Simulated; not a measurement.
**HfBrN: a short molecular-dynamics run**

Aim: set HfBrN (a distorted structure, 6 atoms, not relaxed) in motion for 40 steps of 1 fs at constant energy, with velocities drawn for 900 K, and see how temperature, energy and positions respond.

Program: an electronic-structure code. Level of theory: DFT PBE, plane waves, PAW, scalar-relativistic, no spin polarisation. These are calculated values, not measurements.

## (1) Starting point

The cell holds 6 atoms (Br2Hf2N2): a = 3.961 Å, b = 3.573 Å, c = 8.664 Å, α = 85.71°, β = 89.88°, γ = 87.31°.

Structure file:

```xyz
6
Lattice="3.9594 0.0950 0.0026 0.0822 3.5695 0.1337 0.0054 0.3246 8.6582" Properties=species:S:1:pos:R:3 pbc="T T T"
Br    1.0997    1.1269    2.9355
Br    3.0852    2.9634    5.7546
N     1.0097    1.2591    8.3310
N     3.0668    2.7769    0.5977
Hf    1.0840    2.6657    0.7189
Hf    3.0785    1.2950    7.7832
```

## (2) The run

input.yaml

```yaml
crystal:
  lattice:
    - [3.959388, 0.09498, 0.002586]
    - [0.082161, 3.569474, 0.13373]
    - [0.00543, 0.324628, 8.658173]
  atoms:
    - { symbol: Br, position: [0.271513, 0.278051, 0.33467] }
    - { symbol: Br, position: [0.762741, 0.750528, 0.652821] }
    - { symbol: "N", position: [0.248326, 0.258995, 0.958134] }
    - { symbol: "N", position: [0.758874, 0.752572, 0.057181] }
    - { symbol: Hf, position: [0.258471, 0.733419, 0.071628] }
    - { symbol: Hf, position: [0.770882, 0.26093, 0.894686] }
kpoints:
  mp_grid: { grid: [4, 4, 2] }
magnetization:
  spin_polarized: false
scf:
  occupations: { method: cold, width: 0.15 }
hamiltonian:
  pseudopotentials: { kind: paw }
  xc: pbe
basis:
  ecutwfc: 420
md:
  timestep: 1.0
  n_steps: 40
  ensemble: nve
  temperature: 900.0
  initial_velocities: maxwell_boltzmann
  seed: 193541
```

The run is started by

```bash
> dft run input.yaml --threads 2 --pin off --max-ram 2560MiB --backend cpu --events-out ev --progress --plain --runs-dir out
```

Before running it: what results should come out? Wanted: temperature, first and last step; temperature, second half; potential energy, second half; largest change of the total energy; mean square displacement, second half.

**Answer**, as computed:

| quantity | value |
| --- | --- |
| length | 40 steps of 1 fs |
| temperature, first and last step | 900 and 1372 K |
| temperature, second half | mean 1619 K, from 1219 to 1995 K |
| potential energy, second half | -78 meV/atom from the start |
| largest change of the total energy | 0.25 meV/atom |
| mean square displacement, second half | N 0.143, Br 0.018, Hf 0.010 Å² |

In words: The temperature starts at 900 K and averages 1619 K in the second half, where it ranges from 1219 to 1995 K; the start was no minimum (force components up to 5.7 eV/Å), and the potential energy that it sheds (78 meV/atom) turns into motion. The total energy strays from its start by at most 0.25 meV/atom, 0.2 % of the mean kinetic energy, so a step of 1 fs is short enough over this time. The farthest move is 0.62 Å against a mean nearest distance of 2.0 Å: a large displacement, and the run is too short to tell whether atoms leave their places. 40 fs on 6 atoms is far too short and small for converged averages.

Cost: the run behind this (6 atoms in its input) took 2.2 min on 2 threads (processor not recorded). The program was a development build.
